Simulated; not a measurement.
## Li₂HN — ¹⁴N nuclear quadrupole resonance

Cell: a Materials Project structure (computed, not necessarily an observed phase), ions relaxed with PBE at fixed cell.

```cif
data_Li2HN
_symmetry_space_group_name_H-M 'Pnma'
_symmetry_Int_Tables_number 62
_cell_length_a 7.8392
_cell_length_b 3.6005
_cell_length_c 4.9175
_cell_angle_alpha 90.000
_cell_angle_beta 90.000
_cell_angle_gamma 90.000
loop_
_atom_site_label
_atom_site_type_symbol
_atom_site_symmetry_multiplicity
_atom_site_Wyckoff_symbol
_atom_site_fract_x
_atom_site_fract_y
_atom_site_fract_z
Li1 Li 4 c 0.6013 0.2500 0.0387
Li5 Li 4 c 0.7034 0.2500 0.5931
H H 4 c 0.9212 0.2500 0.1099
N N 4 c 0.8516 0.2500 0.2894
```

One atom of each set is listed.

Method: Kohn–Sham DFT, PBE, plane waves and PAW (field gradients read without the response of the frozen cores, which leaves them typically 4 to 6 % off), scalar-relativistic, 420 eV cutoff, Γ-centred 4×8×6 k-points, Fermi–Dirac smearing 0.02 eV.

¹⁴N: I = 1, Q = 20.44 mb (year-2017 value). Static lattice, zero field.

Question: Predict the zero-field ¹⁴N lines of each site.

Answer: For I = 1 the lines are ν± = (3/4)|C_Q|(1 ± η/3) and ν₀ = |C_Q|η/2.

| site | atoms | V_zz (10²¹ V/m²) | C_Q (MHz) | η | line frequencies (MHz) |
| --- | --- | --- | --- | --- | --- |
| N | 4 | 6.36 | 3.15 | 0.16 | 0.251, 2.23, 2.48 |

At N V_zz points along its shortest bond, to H (within 4°).

Hardware: 1 thread of Arm Neoverse V2 (aarch64; 8 cores open to the job, memory cap 2.5 GiB, no GPU), a shared host with a load of 0.7 a core. Wall time 25 s, CPU time 25 s, peak memory 0.51 GiB.
